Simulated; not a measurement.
Notes on LuPt$_{3}$

```
Pt Lu
1.0
     4.03752   -0.02941   -0.05987
    -0.02941    4.16805    0.17293
    -0.05987    0.17293    4.10031
Pt Lu
3 1
Cartesian
  -0.0172 2.0055 2.0401
  2.1053 0.2259 1.8498
  2.0184 2.3176 4.1512
  3.9613 0.1403 3.7970
```

The numbers come from plane-wave PAW DFT: r2SCAN, no spin polarisation, 500 eV, 5×4×5 (shifted by 0, 0.5, 0 steps) k points, fermi-dirac occupations (width 0.1 eV). Nothing was relaxed.

Task: Is it stable against the elements?

Result: -0.93 eV an atom against the elements' usual phases (free molecules for gases, crystals otherwise, with no correction for O₂ or N₂), so it is bound against them; other compounds may still compete. Relaxing would lower it.

Task: Metal or insulator?

Result: It is a metal, with about 2.5 states/eV a cell as the mean within 0.25 eV of the Fermi level, mostly Pt d (78 %).

Task: How is the charge shared?

Result: Bader charges in e: Lu +1.75, Pt -0.60 to -0.56. In the mean Lu gives up most and Pt takes most.

Task: What do density and ELF say about some of the short contacts?

Result: Pt–Lu at 2.58 Å: least valence density 0.45 e/Å³ and ELF 0.19 there. Pt–Pt at 2.60 Å: least valence density 0.53 e/Å³ and ELF 0.32 there. Both are smooth PAW fields, read partly inside the augmentation spheres.

Task: Where is the largest force?

Result: The largest is on Pt1: 2.97 eV/Å, components (1.08, 2.70, -0.61). It makes 143° with the line to a nearest neighbour, Lu4 at 2.58 Å, pointing away from it.

Task: Is the cell too large or too small?

Result: The pressure is 1.7 GPa (compression positive), so with the atoms held at these fractions the cell would first expand; the forces are large, so a full relaxation may end otherwise. The principal stresses -10.8, 4.1, 11.6 GPa differ, so its shape would change too.

Origin: a known structure type with other elements, at an estimated volume, so it need not be a known compound. Caveats: the k mesh is coarse if the cell is a metal; atoms or cell far from equilibrium.

Cost: the run behind this (4 atoms in its input) took 3.2 min on one thread (processor not recorded). The program was a development build.
